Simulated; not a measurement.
The calculation used an electronic-structure code, DFT PBE, scalar-relativistic, plane waves, PAW. All cells share a 420 eV cutoff and Γ-centred k meshes spaced at most about 0.3 Å⁻¹ (about 0.25 or finer for metals, 2π included). No spin polarisation.

Each guess is relaxed in cell and atoms at zero pressure, on a coarse mesh first where it starts far from rest and then on a converged one. The steps can't lower the symmetry of the start, but it can rise. Energies are static (0 K, no zero-point motion).

Two unrelaxed guesses for Be₂ZnSe₃:

A.

```cif
data_structure
_symmetry_space_group_name_H-M 'P6mm'
_symmetry_Int_Tables_number 183
_cell_length_a 5.6538
_cell_length_b 5.6538
_cell_length_c 4.1758
_cell_angle_alpha 90.000
_cell_angle_beta 90.000
_cell_angle_gamma 120.000
_cell_volume 115.60
loop_
_atom_site_label
_atom_site_type_symbol
_atom_site_symmetry_multiplicity
_atom_site_Wyckoff_symbol
_atom_site_fract_x
_atom_site_fract_y
_atom_site_fract_z
_atom_site_occupancy
Be1 Be 2 b 0.66667 0.33333 0.49615 1
Zn1 Zn 1 a 0.00000 0.00000 0.19263 1
Se1 Se 3 c 0.00000 0.50000 0.99502 1
```

B.

```cif
data_structure
_symmetry_space_group_name_H-M 'P6/mmm'
_symmetry_Int_Tables_number 191
_cell_length_a 6.0466
_cell_length_b 6.0466
_cell_length_c 3.3963
_cell_angle_alpha 90.000
_cell_angle_beta 90.000
_cell_angle_gamma 120.000
_cell_volume 107.54
loop_
_atom_site_label
_atom_site_type_symbol
_atom_site_symmetry_multiplicity
_atom_site_Wyckoff_symbol
_atom_site_fract_x
_atom_site_fract_y
_atom_site_fract_z
_atom_site_occupancy
Be1 Be 2 c 0.33333 0.66667 0.00000 1
Zn1 Zn 1 a 0.00000 0.00000 0.00000 1
Se1 Se 3 g 0.50000 0.00000 0.50000 1
```

Task: Do they relax into the same structure? If not, which is lower?

Result: No. A ends lower, by 116 meV/atom. A: P6mm at 19.3 Å³/atom → P6mm at 22.0 Å³/atom; B: P6/mmm at 17.9 Å³/atom → P6/mmm at 19.7 Å³/atom. Counting Se atoms around Be and Zn (those within 1.25 times the shortest such distance or 1.15 times the sum of covalent radii; the shortest distance is added where it is long for a bond), the end of A has Be 3, Zn 6 from 3.6 Å and the end of B has Be 6, Zn 12 from 3.8 Å. End of A. Conventional cell: a = 7.173 Å, c = 2.961 Å. Be is surrounded by 3 Se at 2.15 Å; around Zn lie 2 Zn at 2.96 Å; Se is surrounded by 2 Be at 2.15 Å. End of B. Conventional cell: a = 6.953 Å, c = 2.826 Å. Around Be lie 6 Se at 2.45 Å and 2 Be at 2.83 Å; Zn is surrounded by 2 Zn at 2.83 Å; Se is surrounded by 4 Be at 2.45 Å and 2 Se at 2.83 Å.

Ends held by symmetry can be saddle points. Neither end is the lowest form computed: that has space group P1 (No. 1) and lies 0.66 eV/atom below the better end. Even the lowest of the cells shown lies +0.10 eV/atom against the elements. Some types were kept out of the candidates beforehand, so the set may lack a known form.
